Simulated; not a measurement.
Strain and the gap of CaS (rocksalt)

CaS (rocksalt), relaxed with r2SCAN in a plane-wave code. It is cubic, Fm-3m (No. 225); a = 5.696 Å in the conventional setting, 23.10 Å³ an atom. Ca has 6 S at 2.85 Å; S has 6 Ca at 2.85 Å.

The axes x, y and z are those of this cell:
```yaml
crystal:
  lattice:
    - [0.00000, 2.84795, 2.84795]
    - [2.84795, 0.00000, 2.84795]
    - [2.84795, 2.84795, 0.00000]
  atoms:
    - { symbol: Ca, position: [0.00000, 0.00000, 0.00000] }
    - { symbol: S, position: [0.50000, 0.50000, 0.50000] }
```

Unstrained: With PBE the valence top lies at Γ and the conduction bottom at X, 2.363 eV higher; the smallest vertical gap, at X, is 3.169 eV. With r2SCAN the valence top lies at Γ and the conduction bottom at X, 2.801 eV higher; the smallest vertical gap, at X, is 3.629 eV. The HSE06 gap is indirect, 3.411 eV (Γ to X), below the direct gap of 4.317 eV at X. Meshes: PBE 8×8×8, r2SCAN 8×8×8, HSE06 6×6×6. Strains are changes of length per length, and xy shears are angles. After each strain the atoms were relaxed again with r2SCAN within the symmetry that the strain leaves, so tilts or polar shifts that break it weren't tested; points keep the names that they have in the unstrained zone. Calculated for a static, non-magnetic cell.

Changes of the least gap in eV (an overlap counts as a negative gap):

| strain | volume change (%) | space group | PBE | r2SCAN | HSE06 | G0W0@PBE (mesh) | energy rise, r2SCAN (meV/atom) |
| --- | --- | --- | --- | --- | --- | --- | --- |
| uniaxial +1.0 % along x | +1.0 | I4/mmm | +0.019 | +0.018 | +0.021 | +0.03 | 1.0 |
| xy shear, engineering strain (angle) +5.0 % | -0.1 | Immm | -0.147 | -0.154 | -0.157 | -0.16 | 6.6 |
| epitaxial -4.0 % in the plane normal to [111], free normal strain +2.71 % | -5.3 | R-3m | -0.284 | -0.295 | -0.306 | -0.35 | 30.2 |
| isotropic -0.5 % on every length | -1.5 | Fm-3m | -0.034 | -0.035 | -0.037 | -0.05 | 1.0 |
| uniaxial -0.5 % along z | -0.5 | I4/mmm | -0.015 | -0.016 | -0.016 | -0.02 | 0.2 |

Unstrained, G0W0@PBE with 192 empty bands, a screening cutoff of 150 eV and a 4×4×4 mesh gives 4.11 eV on its mesh; the band count follows the volume. G0W0 here is at a finite number of bands, screening cutoff and k mesh, not at the basis limit.

Uniaxial +1.0 % along x, other directions held. HSE06: the gap goes from 3.411 to 3.432 eV (+0.021 eV). Stress change with r2SCAN, compression positive: xx -1.28, yy -0.24, zz -0.24 GPa.

Xy shear, engineering strain (angle) +5.0 %. HSE06: the gap goes from 3.411 to 3.254 eV (-0.157 eV); with r2SCAN the top three valence levels at Γ, degenerate before, become 1+1+1 from the top over 270 meV. Stress change with r2SCAN, compression positive: xx +0.05, yy +0.05, zz -0.07, xy -1.82 GPa.

Epitaxial -4.0 % in the plane normal to [111], free normal strain +2.71 %. HSE06: the gap goes from 3.411 to 3.105 eV (-0.306 eV); with r2SCAN the top three valence levels at Γ, degenerate before, become 2+1 from the top over 407 meV. Stress change with r2SCAN, compression positive: xx +3.68, yy +3.68, zz +3.68, xy -1.84, xz -1.84, yz -1.84 GPa.

Isotropic -0.5 % on every length. HSE06: the gap goes from 3.411 to 3.374 eV (-0.037 eV). Stress change with r2SCAN, compression positive: xx +0.95, yy +0.95, zz +0.95 GPa. For HSE06, dE_g/d ln V = 2.5 eV over this step.

Uniaxial -0.5 % along z, other directions held. HSE06: the gap goes from 3.411 to 3.395 eV (-0.016 eV). Stress change with r2SCAN, compression positive: xx +0.12, yy +0.12, zz +0.70 GPa.

The meshes of the hybrids are coarse, so their gaps aren't converged to the digits shown.

The splittings at Γ are without spin-orbit coupling, which regroups them where it is of like size.

Cost: 24 timed runs behind this (inputs of 2 atoms) needed 0.37 to 18 s of wall time each (median 2.9 s), on 4 threads of Intel Xeon 6975P-C (Granite Rapids). Of these: PBE single point (6 runs), 0.37 to 0.78 s each; r2SCAN single point (6 runs), 0.64 to 1.7 s each; HSE06 single point (6 runs), 12 to 18 s each. Launch command: `dft run input.yaml --threads 4 --pin off --max-ram 4608MiB --backend cpu --events-out ev --progress --plain --runs-dir out`. The times give a sense of scale, and aren't a controlled comparison. The hosts were shared, so the times are rough. The program was a development build.
